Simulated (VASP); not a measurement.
Set up this calculation in VASP 6.6.1, as the native input.

```
Task                               : work function
Functional                         : PBE0
Potentials or basis                : VASP PAW PBE potentials, release 64 (Te, W_sv)
Cutoff                             : 520 eV
k mesh                             : 6 × 6 × 1
Occupations                        : gaussian, width 0.03 eV
Spin                               : no spin polarisation
Grid for exact exchange (PRECFOCK) : Fast
Exchange at q = 0                  : default
Dipole correction                  : yes
Further INCAR settings             : ALGO = Normal; EDIFF = 1e-07
```

Te2W, a sheet with vacuum:

```
Te W
1.0
     3.45055    0.00000    0.00000
    -1.72528    2.98827    0.00000
     0.00000    0.00000   19.64000
Te W
2 1
Direct
  0.66667 0.33333 0.40702
  0.66667 0.33333 0.59298
  0.33333 0.66667 0.50000
```

The cell was built by a generator and needn't be a form met in nature.

The input as run:

POSCAR

```
Te2W                                    
1.0
    3.4505546150     -0.0000000000      0.0000000000
   -1.7252773075      2.9882679525      0.0000000000
    0.0000000000      0.0000000000     19.6400000000
  Te              W             
     2     1
Direct
     0.6666669999999968    0.3333330000000032    0.4070184327214227
     0.6666669999999968    0.3333330000000032    0.5929815672785772
     0.3333330000000032    0.6666669999999968    0.5000000000000000
```

INCAR.step1

```
SYSTEM = Te2W
PREC = Accurate
ENCUT = 520
EDIFF = 1E-5
ISMEAR = 0
SIGMA = 0.03
LREAL = .FALSE.
LASPH = .TRUE.
NELM = 60
ALGO = Normal
ISIF = 2
LWAVE = .TRUE.
LDIPOL = .TRUE.
IDIPOL = 3
DIPOL = 0.5 0.5 0.500
GGA = PE
KPAR = 4
```

INCAR.step2

```
SYSTEM = Te2W
PREC = Accurate
ENCUT = 520
EDIFF = 1E-7
ISMEAR = 0
SIGMA = 0.03
LREAL = .FALSE.
LASPH = .TRUE.
NELM = 60
ALGO = Normal
ISIF = 2
LWAVE = .FALSE.
LCHARG = .TRUE.
LDIPOL = .TRUE.
IDIPOL = 3
DIPOL = 0.5 0.5 0.500
GGA = PE
LHFCALC = .TRUE.
AEXX = 0.25
PRECFOCK = Fast
LVHAR = .TRUE.
LVACPOTAV = .TRUE.
ISTART = 1
KPAR = 4
```

KPOINTS

```
regular mesh
0
G
  6 6 1
  0 0 0
```

Potentials or basis: VASP PAW PBE potentials, release 64 (Te, W_sv).

Run with:

```console
$ cat potpaw_PBE.64/Te/POTCAR potpaw_PBE.64/W_sv/POTCAR > POTCAR
$ cp INCAR.step1 INCAR
$ mpirun -np 4 vasp_std > vasp.out
$ cp INCAR.step2 INCAR
$ mpirun -np 4 vasp_std > vasp.out
```

Results of the run:

- Largest force: 0.110 eV/Å
- Band gap on the k mesh: 2.42 eV, indirect (least direct gap 2.51 eV)
- Ionisation potential of the upper face: 5.27 eV

Caveat: the PAW data sets were made with another functional, which shifts forces and pressure a little; spin-orbit coupling is left out, which moves the levels of the heavy elements.

Wall time 3 min on 4 MPI ranks on Intel(R) Xeon(R) Platinum 8259CL CPU @ 2.50GHz (Skylake/Cascade Lake), with other jobs on the host, peak memory 0.34 GiB a rank.
